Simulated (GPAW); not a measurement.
# MoP (P4/mmm) in GPAW: convergence with bands over the usual count

Aim: find how far bands over the usual count must go before the results for MoP settle, at PBE. This setting moves, with any that are tied to it; all else stays.

Program: GPAW 26.7.0. These are calculated values, not measurements. Logs are shortened: lines on timing, memory, paths and dates and some standing lists are left out, and cuts for length are marked. The log counts tension as positive stress, the text compression.

### 1 The structure

The structure is tetragonal, space group P4/mmm (No. 123). The conventional cell has a = 3.519 Å, b = 3.519 Å, c = 2.541 Å, α = 90.00°, β = 90.00°, γ = 90.00°. Mo (site symmetry 4/mmm) is surrounded by 4 P at 2.49 Å and 2 Mo at 2.54 Å. Around P (site symmetry 4/mmm) lie 4 Mo at 2.49 Å and 2 P at 2.54 Å.

The cell was built by a generator and needn't be a form met in nature.

### 2 With bands over the usual count 0.72

File run.py:

```python
from ase import Atoms
from ase.dft.bandgap import bandgap
from ase.io import write
from ase.units import GPa
from gpaw import GPAW, PW

atoms = Atoms(['Mo', 'P'],
              cell=[[3.5188, 0.0, 0.0],
                    [0.0, 3.5188, 0.0],
                    [0.0, 0.0, 2.54139]],
              scaled_positions=[[0.5, 0.5, 0.5],
                                [0.0, 0.0, 0.5]],
              pbc=True)

calc = GPAW(mode=PW(600),
            xc='PBE',
            kpts={'size': (6, 6, 8), 'gamma': True},
            occupations={'name': 'fermi-dirac', 'width': 0.05},
            nbands=14,
            convergence={'density': 1e-05, 'energy': 1e-05},
            maxiter=100,
            txt='gpaw.txt')
atoms.calc = calc
energy = atoms.get_potential_energy()
forces = atoms.get_forces()
stress = atoms.get_stress()
calc.write('gs.gpw')
write('result.traj', atoms)
print(f'Energy: {energy:.6f} eV')
print('Forces (eV/A):')
print(forces.round(4))
print('Stress (GPa):', (stress / GPa).round(3))
print('Fermi level:', round(calc.get_fermi_level(), 4), 'eV')
print(f'Gap: {bandgap(calc)[0]:.4f} eV, direct: {bandgap(calc, direct=True)[0]:.4f} eV')
```

Potentials or basis: GPAW PAW data sets (gpaw-data 1.2.1), pw.

On the command line:

```bash
OMP_NUM_THREADS=1 python run.py
```

It took 9.6 s on 1 thread of Arm Neoverse V2, shared host; peak memory 0.15 GiB.

Results:

```yaml
Free_energy: -15.9847 eV
Pressure: 0.7 GPa
Band_gap_on_the_k_mesh: none (metal or under the smearing width)
```

### 3 With bands over the usual count 0.8

Changes to run.py since step 2:

```diff
@@ -18,3 +18,3 @@
             occupations={'name': 'fermi-dirac', 'width': 0.05},
-            nbands=14,
+            nbands=16,
             convergence={'density': 1e-05, 'energy': 1e-05},
```

Potentials or basis: GPAW PAW data sets (gpaw-data 1.2.1), pw.

On the command line:

```bash
OMP_NUM_THREADS=1 python run.py
```

Run time: 11 s. Hardware: 1 thread of Arm Neoverse V2, shared host; peak memory 0.15 GiB.

It converged, with:

```
Free energy            : -15.9847 eV
Pressure               : 0.7 GPa
Band gap on the k mesh : none (metal or under the smearing width)
```

### 4 With bands over the usual count 0.9

Changes to run.py since step 3:

```diff
@@ -18,3 +18,3 @@
             occupations={'name': 'fermi-dirac', 'width': 0.05},
-            nbands=16,
+            nbands=18,
             convergence={'density': 1e-05, 'energy': 1e-05},
```

On the command line:

```bash
OMP_NUM_THREADS=1 python run.py
```

It took 12 s on 1 thread of Arm Neoverse V2, shared host; peak memory 0.15 GiB.

It converged, with:

```
Free energy            : -15.9847 eV
Pressure               : 0.7 GPa
Band gap on the k mesh : none (metal or under the smearing width)
```

### 5 With bands over the usual count 1

Changes to run.py since step 4:

```diff
@@ -18,3 +18,3 @@
             occupations={'name': 'fermi-dirac', 'width': 0.05},
-            nbands=18,
+            nbands=20,
             convergence={'density': 1e-05, 'energy': 1e-05},
```

On the command line:

```bash
OMP_NUM_THREADS=1 python run.py
```

Wall time 13 s (1 thread of Arm Neoverse V2, shared host); peak memory 0.16 GiB.

Results (log left out):

* Free energy: -15.9847 eV
* Pressure: 0.7 GPa
* Band gap on the k mesh: none (metal or under the smearing width)

### 6 With bands over the usual count 1.3

Changes to run.py since step 5:

```diff
@@ -18,3 +18,3 @@
             occupations={'name': 'fermi-dirac', 'width': 0.05},
-            nbands=20,
+            nbands=26,
             convergence={'density': 1e-05, 'energy': 1e-05},
```

Potentials or basis: GPAW PAW data sets (gpaw-data 1.2.1), pw.

On the command line:

```bash
OMP_NUM_THREADS=1 python run.py
```

Wall time 17 s (1 thread of Arm Neoverse V2, shared host); peak memory 0.16 GiB.

It converged, with:

* Free energy: -15.9847 eV
* Pressure: 0.7 GPa
* Band gap on the k mesh: none (metal or under the smearing width)

### 7 With bands over the usual count 1.7

Changes to run.py since step 6:

```diff
@@ -18,3 +18,3 @@
             occupations={'name': 'fermi-dirac', 'width': 0.05},
-            nbands=26,
+            nbands=33,
             convergence={'density': 1e-05, 'energy': 1e-05},
```

On the command line:

```bash
OMP_NUM_THREADS=1 python run.py
```

It took 23 s on 1 thread of Arm Neoverse V2, shared host; peak memory 0.17 GiB.

Results (log left out):

| Quantity | Value |
| --- | --- |
| Free energy | -15.9847 eV |
| Pressure | 0.7 GPa |
| Band gap on the k mesh | none (metal or under the smearing width) |

### 8 With bands over the usual count 2.5

Changes to run.py since step 7:

```diff
@@ -18,3 +18,3 @@
             occupations={'name': 'fermi-dirac', 'width': 0.05},
-            nbands=33,
+            nbands=49,
             convergence={'density': 1e-05, 'energy': 1e-05},
```

Potentials or basis: GPAW PAW data sets (gpaw-data 1.2.1), pw.

On the command line:

```bash
OMP_NUM_THREADS=1 python run.py
```

gpaw.txt:

```text
__  _  _
 | _ |_)|_||  |
 |__||  | ||/\| - 26.7.0

Input parameters:
  mode=PW(ecut=600.0),
  convergence={'density': 1e-05, 'energy': 1e-05},
  kpts=MonkhorstPack(size=(6, 6, 8), gamma=True),
  maxiter=100,
  nbands=49,
  occupations=Occupations(name='fermi-dirac', width=0.05),
  xc=XC(name='PBE')

Diagonalizing LCAO Hamiltonian
Converting LCAO to pw mode
   .--------.
  /|        |
 * |        |
 P .--Mo----.
 |/        /
 *--------*

Atoms  # Å, Bohr magnetons
|   | symbol |        x |        y |        z |    initial magnetic moments |
|---|--------|----------|----------|----------|-----------------------------|
| 0 |     Mo | 1.759400 | 1.759400 | 1.270695 | ( 0.0000,  0.0000,  0.0000) |
| 1 |      P | 0.000000 | 0.000000 | 1.270695 | ( 0.0000,  0.0000,  0.0000) |

Unit cell  # Å
| periodic |        x |        y |        z |  lengths |    angles |
|----------|----------|----------|----------|----------|-----------|
|      yes | 3.518800 | 0.000000 | 0.000000 | 3.518800 | 90.000000 |
|      yes | 0.000000 | 3.518800 | 0.000000 | 3.518800 | 90.000000 |
|      yes | 0.000000 | 0.000000 | 2.541390 | 2.541390 | 90.000000 |

Number of symmetries: 16
Symmetry operations  # r_c * U_cc + t_c -> r_c
|    | kind |            matrix            |
|----|------|------------------------------|
|  0 |  E   |  1, 0, 0,  0, 1, 0,  0, 0, 1 |
|  1 |  σ   |  1, 0, 0,  0, 1, 0,  0, 0,-1 |
|  2 |  σ   |  1, 0, 0,  0,-1, 0,  0, 0, 1 |
|  3 |  C2  |  1, 0, 0,  0,-1, 0,  0, 0,-1 |
|  4 |  σ   |  0, 1, 0,  1, 0, 0,  0, 0, 1 |
|  5 |  C2  |  0, 1, 0,  1, 0, 0,  0, 0,-1 |
|  6 |  C4  |  0, 1, 0, -1, 0, 0,  0, 0, 1 |
|  7 |  S4  |  0, 1, 0, -1, 0, 0,  0, 0,-1 |
|  8 |  C4  |  0,-1, 0,  1, 0, 0,  0, 0, 1 |
|  9 |  S4  |  0,-1, 0,  1, 0, 0,  0, 0,-1 |
| 10 |  σ   |  0,-1, 0, -1, 0, 0,  0, 0, 1 |
| 11 |  C2  |  0,-1, 0, -1, 0, 0,  0, 0,-1 |
| 12 |  σ   | -1, 0, 0,  0, 1, 0,  0, 0, 1 |
| 13 |  C2  | -1, 0, 0,  0, 1, 0,  0, 0,-1 |
| 14 |  C2  | -1, 0, 0,  0,-1, 0,  0, 0, 1 |
| 15 |  i   | -1, 0, 0,  0,-1, 0,  0, 0,-1 |

BZ-sampling:
  Number of BZ points: 288
  Number of IBZ points: 50

  Monkhorst-Pack size: [6, 6, 8]
  Monkhorst-Pack shift: [0.08333333333333333, 0.08333333333333333, 0.0625]

K-points  # in reciprocal-cell coordinates
|     |                                coordinates |     weight |
|-----|--------------------------------------------|------------|
|   0 | (  0.00000000,   0.00000000,   0.00000000) | 0.00347222 |
|   1 | (  0.00000000,   0.00000000,   0.12500000) | 0.00694444 |
|   2 | (  0.00000000,   0.00000000,   0.25000000) | 0.00694444 |
|   3 | (  0.00000000,   0.00000000,   0.37500000) | 0.00694444 |
|   4 | (  0.00000000,   0.00000000,   0.50000000) | 0.00347222 |
|   5 | (  0.16666667,   0.00000000,   0.00000000) | 0.01388889 |
|   6 | (  0.16666667,   0.00000000,   0.12500000) | 0.02777778 |
|   7 | (  0.16666667,   0.00000000,   0.25000000) | 0.02777778 |
|   8 | (  0.16666667,   0.00000000,   0.37500000) | 0.02777778 |
|   9 | (  0.16666667,   0.00000000,   0.50000000) | 0.01388889 |
| ... |                                            |            |
|  49 | (  0.50000000,   0.50000000,   0.50000000) | 0.00347222 |

Plane wave coefficients: 1072
Cutoff: 600.0 eV

Spin-components: 1 (collinear spins)
Bands:           49
Projectors:      11
Spin-degeneracy: 2
Datatype:        complex128

Parallelization:
  kpt:    1
  domain: 1
  band:   1

Density:
  Valence electrons: 19.0
  Components: 1
  Grid points: [20 20 15]
  Charge: 0.0  # |e|

Potential:
  Grid points: [20 20 15]

species:
  Mo:
    name:    Molybdenum
    Z:       42.0
    valence: 14
    core:    28
    charge:  0.0  # [|e|]
    compensation charges:
      type: gauss
      rc: 0.38  # [Å]
      lmax: 2
    cutoffs:
      filter: 2.16  # [Å]
      core: 1.42  # [Å]
    projectors
    | kind |    occ | energy [eV] | rcut [Å] |
    |------|--------|-------------|----------|
    |   4s |  2.000 |     -64.307 |    1.238 |
    |   5s |  1.000 |      -4.084 |    1.238 |
    |   4p |  6.000 |     -38.491 |    1.296 |
    |   5p |  0.000 |      -1.044 |    1.296 |
    |   4d |  5.000 |      -3.754 |    1.296 |
    |    d |        |      23.458 |    1.296 |

    Using partial waves for Mo as LCAO basis

  P:
    name:    Phosphorus
    Z:       15.0
    valence: 5
    core:    10
    charge:  0.0  # [|e|]
    compensation charges:
      type: gauss
      rc: 0.30  # [Å]
      lmax: 2
    cutoffs:
      filter: 1.69  # [Å]
      core: 1.81  # [Å]
    projectors
    | kind |    occ | energy [eV] | rcut [Å] |
    |------|--------|-------------|----------|
    |   3s |  2.000 |     -13.968 |    0.953 |
    |   3p |  3.000 |      -5.506 |    0.953 |
    |    s |        |      13.244 |    0.953 |
    |    p |        |      21.705 |    0.953 |
    |    d |        |       0.000 |    0.953 |

    Using partial waves for P as LCAO basis

Reference energy: -119436.986290  # eV

eigensolver:
  PPCG
  Converge bands: occupied
  niter=2

density mixing:
  MSR1-Mixer
  Pratt-step length: 0.05
  Maximum mixing coefficient: 0.75
  Old densities: 10
  SVD Regularization: 0.005
  Good broyden scale: 1.0
  Trust region scale: 1.0
  Backstep threshold: 4.0
  History deletion threshold: 6.0
  Fourier metric: weight=20.0, sigma=0.015

occupation numbers:
  Fermi-Dirac:
    width: 0.0500  # eV

poisson solver:
  ecut: 4800.0  # eV

xc functional:
  name: PBE with 2 nearest neighbor stencil

convergence criteria:
- Maximum integral of absolute [dens]ity change: 1e-05 electrons / valence electron
- Maximum [total energy] change in last 3 cyles: 1e-05 eV / valence electron
- Maximum integral of absolute [eigenst]ate change: 4e-08 eV^2 / valence electron
maximum number of iterations: 100

SCF iterations
|iter     | |      energy | eigst |  dens |
|---------|-|-------------|-------|-------|
|iter:   1| |  -16.538155 | +0.71 |       |
|iter:   2| |  -16.541892 | -1.74 | -1.06 |
|iter:   3| |  -16.198093 | -2.27 | -1.10 |
|iter:   4| |  -15.989165 | -3.31 | -1.39 |
|iter:   5| |  -15.975527 | -4.09 | -1.84 |
|iter:   6| |  -15.975779 | -4.70 | -2.37 |
|iter:   7| |  -15.975457 | -5.51 | -2.76 |
|iter:   8| |  -15.975465 | -6.66 | -3.41 |
|iter:   9| |  -15.975468c| -8.12c| -4.07 |
|iter:  10| |  -15.975468c| -7.81c| -4.60 |
|iter:  11| |  -15.975467c| -8.79c| -5.38c|

Converged in 11 steps
Energy contributions relative to reference atoms: (reference = -119436.986290)

Energy contributions:
  Kinetic:          -5.892728
  Coulomb:           2.828478
  Zero:             -0.366907
  External:          0.000000
  Xc:              -12.535041
  Entropy:          -0.018539
  Spinorbit:         0.000000
  ----------------------------
  Free energy:     -15.984737
  Extrapolated:    -15.975467

dipole moment: (-9.514790, -9.514790, 0.000001)  # |e|*Ang

Fermi level: 11.011
Eigenvalues  # (at kpt = [0.000, 0.000, 0.000])
| band index |      eig [eV] | occ [0-2] |
|------------|---------------|-----------|
|          0 |       -50.079 |     2.000 |
|        ... |               |           |
|          2 |       -24.316 |     2.000 |
|          3 |       -23.109 |     2.000 |
|          4 |        -2.671 |     2.000 |
|          5 |         7.269 |     2.000 |
|          6 |         7.388 |     2.000 |
|          7 |         8.913 |     2.000 |
[... 8 lines left out ...]
|         16 |        24.272 |     0.000 |
|         17 |        24.272 |     0.000 |
|        ... |               |           |
|         48 |        63.083 |     0.000 |

No gap
No difference between direct/indirect transitions

Forces  # eV/Ang
|        x |        y |       z |
|----------|----------|---------|
| -0.00000 | -0.00000 | 0.00000 |  # Mo   0
| -0.00000 |  0.00000 | 0.00000 |  # P    1

Stress tensor  # eV/Ang^3
|         x |         y |        z |
|-----------|-----------|----------|
| -0.010235 |  0.000000 | 0.000000 |
|  0.000000 | -0.010235 | 0.000000 |
|  0.000000 |  0.000000 | 0.007248 |

# Writing to gs.gpw (mode='')
```

It took 33 s on 1 thread of Arm Neoverse V2, shared host; peak memory 0.18 GiB.

What came out:

```yaml
Free_energy: -15.9847 eV
Pressure: 0.7 GPa
Band_gap_on_the_k_mesh: none (metal or under the smearing width)
```

### 9 Summary

```
bands over the usual count  energy less the tightest run, at zero smearing (meV/atom)  SCF cycles  CPU time (s)  peak memory (GiB)
                      0.72                                                       0.00          10           9.6               0.15
                       0.8                                                       0.00          10            11               0.15
                       0.9                                                       0.00          10            12               0.15
                         1                                                       0.00          10            13               0.16
                       1.3                                                       0.00          10            17               0.16
                       1.7                                                       0.00          10            23               0.17
                       2.5                                                       0.00          11            33               0.18
```

Against the tightest run, the energy stays within 1 meV/atom from 0.72 on. The tightest run that finished is the yardstick and may itself not be fully converged.
